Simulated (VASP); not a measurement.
From an unnamed-code input to VASP: BP (distorted rocksalt)

Unnamed-code input

```yaml
crystal:
  lattice:
    - [-0.0407, 2.2533, 2.1895]
    - [2.2154, -0.0424, 2.1912]
    - [2.1731, 2.2127, -0.0002]
  atoms:
    - { symbol: B, position: [0.0594, 0.0527, 0.9558] }
    - { symbol: P, position: [0.5056, 0.5242, 0.4481] }
kpoints:
  mp_grid: { grid: [8, 8, 8] }
hamiltonian:
  xc: r2scan
scf:
  occupations: { method: fermi_dirac, width: 0.02 }
  n_extra_bands: 4
output:
  forces: true
  stress: true
  eigenvalues: true
```

Problem. Write VASP inputs for this cell and level of theory.

Solution. 

INCAR

```
EDIFF = 1E-7
LASPH = .TRUE.
ISIF = 2
NBANDS = 11
IBRION = -1
METAGGA = R2SCAN
SIGMA = 0.02
LWAVE = .FALSE.
LREAL = .FALSE.
LELF = .TRUE.
LCHARG = .TRUE.
NSW = 0
ENCUT = 520
ISMEAR = -1
PREC = Accurate
ALGO = Normal
NELM = 120
```

KPOINTS

```
KPOINTS created by Atomic Simulation Environment
0
Gamma
8 8 8
0 0 0
```

POSCAR

```
B  P
 1.0000000000000000
    -0.0407000000000000    2.2532999999999999    2.1894999999999998
     2.2153999999999998   -0.0424000000000000    2.1911999999999998
     2.1730999999999998    2.2126999999999999   -0.0002000000000000
 B   P
   1   1
Cartesian
  2.1913829799999998  2.2465101999999999  0.2453413800000000
  2.1145008700000001  2.1085532700000003  2.2555486200000003
```

VASP ran with the recommended PBE PAW datasets (8 valence electrons in the cell). Other inputs would serve too.

```tsv
	unnamed code	VASP
gap between bands v and c on the k mesh	-4.87 eV (bands overlap: a metal)	-4.87 eV (bands overlap: a metal)
least direct gap on the k mesh	0.42 eV	0.42 eV
pressure	-7.9 GPa	-8.2 GPa
largest force	0.70 eV/Å	0.74 eV/Å
```

The two codes use different PAW datasets and cutoffs. VASP's cell holds 8 valence electrons and the unnamed code's 8. The unnamed code's stress includes a Pulay correction; VASP's doesn't.

Time and hardware: the r2SCAN single point behind this (2 atoms in its input) took 1.9 min (wall time) on one MPI rank of Intel Xeon Platinum 8488C. Command: `mpirun -np 1 vasp_std`. The host was shared with other jobs.
